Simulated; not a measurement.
Crystal: TaTe.

```
Ta Te
1.0
     3.61695    0.00000    0.00000
     0.00000    3.61695    0.00000
     0.00000    0.00000    3.61695
Ta Te
1 1
Direct
  0.00000 0.00000 0.00000
  0.50000 0.50000 0.50000
```

The cell was built by a generator and needn't be a form met in nature.

* Program: an electronic-structure code
* Task: relaxation of cell and atoms
* Functional: PBEsol0
* Potentials or basis: built-in PAW
* Cutoff: 420 eV (not typed: the program's choice for these potentials)
* k mesh: 4 × 4 × 4
* Occupations: fermi-dirac, width 0.05 eV
* Spin: no spin polarisation

At the start: volume 23.66 Å³/atom.

Question: Where does the relaxation end?

Answer: It ends after 6 steps and the volume is 19.03 Å³/atom (-19.6 %); space group Pm-3m (No. 221, to 0.05 Å).

Step by step:
```
step  energy change (eV)  largest force (eV/Å)  volume (Å³)
   1              0.0000                0.0000        47.32
   2             -0.7329                0.0000        40.73
   3             -0.7975                0.0000        36.73
   4             -0.8238                0.0000        38.23
   5             -0.8242                0.0000        38.06
   6             -0.8223                0.0000        38.06
```

Final structure:
```
Ta Te
1.0
     3.36378    0.00000    0.00000
     0.00000    3.36378    0.00000
     0.00000    0.00000    3.36378
Ta Te
1 1
Direct
  0.00000 0.00000 0.00000
  0.50000 0.50000 0.50000
```

Caveat: the k mesh is coarse (spacing up to 0.43 Å⁻¹), so the values aren't converged, least of all with exact exchange; the volume moved by over 15 %; the plane-wave basis is chosen anew once the cell has moved, so the energies of steps on either side of that aren't comparable; the PAW data sets come from PBE, with cores solved anew for the run's functional, which leaves a small shift of forces and pressure.

Time and hardware: the PBEsol0 cell relaxation behind this (2 atoms in its input) needed 39 s of wall time on one NVIDIA H100 GPU, with 2 threads of AMD EPYC 7R13 (Zen 3). The host was shared, and the program was a development build.
